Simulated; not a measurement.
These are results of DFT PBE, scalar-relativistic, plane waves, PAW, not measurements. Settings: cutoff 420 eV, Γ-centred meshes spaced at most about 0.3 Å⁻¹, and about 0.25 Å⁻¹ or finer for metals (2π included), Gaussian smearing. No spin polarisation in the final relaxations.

All energies are static (0 K, no zero-point motion). All come from trial cells, and lower structures may exist.

**Question.** Order these relaxed structures of SnS by energy, lowest first, with the energy over the lowest of them.
A.

Space group P6_3/mmc (No. 194). a = 4.029 Å, b = 4.029 Å, c = 7.257 Å, α = 90.00°, β = 90.00°, γ = 120.00°
```
atom  site  symmetry       x       y       z
  Sn    2a      -3m. 0.0000  0.0000  0.0000
   S    2c      -6m2  0.3333  0.6667  0.2500
```

B.

Space group Cmmm (No. 65). a = 4.570 Å, b = 5.519 Å, c = 3.614 Å, α = 90.00°, β = 90.00°, γ = 90.00°
```
atom  site  symmetry       x       y       z
  Sn    2a       mmm  0.0000  0.0000  0.0000
   S    2c       mmm  0.5000  0.0000  0.5000
```

**Answer.** A (0 meV/atom), B (189 meV/atom). Forms: A nickel arsenide type, P6_3/mmc; B Sn and S ordered on bcc sites, Cmmm. Counting S atoms around Sn (those within 1.25 times the shortest such distance or 1.15 times the sum of covalent radii; a plus sign parts nearer from farther groups; the shortest distance is added where it is long for a bond): A has Sn 6 from 2.9 Å; B has Sn 4+4 from 2.9 Å.

Cells relaxed within their symmetry can be saddle points. The part of the Crystallography Open Database at hand lists SnS in space groups No. 62, 63, 225; no cell shown has one of them. Some types were kept out of the candidates beforehand, so the set may lack a known form.

Of two of the runs behind this (PBE cell relaxation; inputs of 2 to 4 atoms), the shorter needed 46 s of wall time and the longer 3.6 min, on one thread of Intel Xeon Platinum 8375C (Ice Lake). Launch command: `dft run input.yaml --threads 1 --pin off --max-ram 2048MiB --backend cpu --events-out ev --progress --plain --runs-dir out`. The hosts were shared with other jobs. The program was a development build.
